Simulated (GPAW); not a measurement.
EuN:

```
Eu N
1.0
     0.00000    2.50700    2.50700
     2.50700    0.00000    2.50700
     2.50700    2.50700    0.00000
Eu N
1 1
Direct
  0.50000 0.50000 0.50000
  0.00000 0.00000 0.00000
```

The cell comes from a database or a generator and needn't be the stable form of this composition.

Base run:

* Program: GPAW 26.7.0
* Functional: r2SCAN
* Potentials or basis: GPAW PAW data sets (gpaw-data 1.2.1)
* Cutoff: 800 eV
* Basis: pw
* k mesh: 7 × 7 × 7
* Occupations: gaussian, width 0.05 eV
* Spin: collinear spin, zero start
* Starting moments: [0.0, 0.0] μB
* Hubbard terms: Eu f U = 6 eV

Its results: band gap on the k mesh 0.84 eV, direct; pressure -2.0 GPa; net moment 0.00 μB per cell.

**Question.** The run is repeated on the same cell with these changes: spin from collinear spin, zero start to collinear spin, ferromagnetic start; moments at the start from [0.0, 0.0] to [7.0, 0.0]. What comes out?

**Answer.** Band gap on the k mesh none (metal or under the smearing width); pressure 10.5 GPa; net moment 6.00 μB per cell; site moments Eu +6.47; N -0.29 μB.

Caveats: one-centre terms of the f shell are cut off; the PAW data sets were made with another functional, which shifts forces and pressure a little; spin-orbit coupling is left out, which moves the levels of the heavy elements; the run has no moments, though such compounds are often magnetic (some runs); a magnetic state may lie lower (some runs); an odd mesh through Γ misses points on the zone boundary, where band edges often lie (some runs); a cell with one magnetic atom can't hold antiferromagnetic order, which such compounds often take (some runs).

Run times: of two timed runs behind this (r2SCAN+U single point; inputs of 2 atoms), the shorter took 2 min of wall time and the longer 2.4 min, on one thread of Arm Neoverse V2. The hosts were shared with other jobs, which can slow a run.
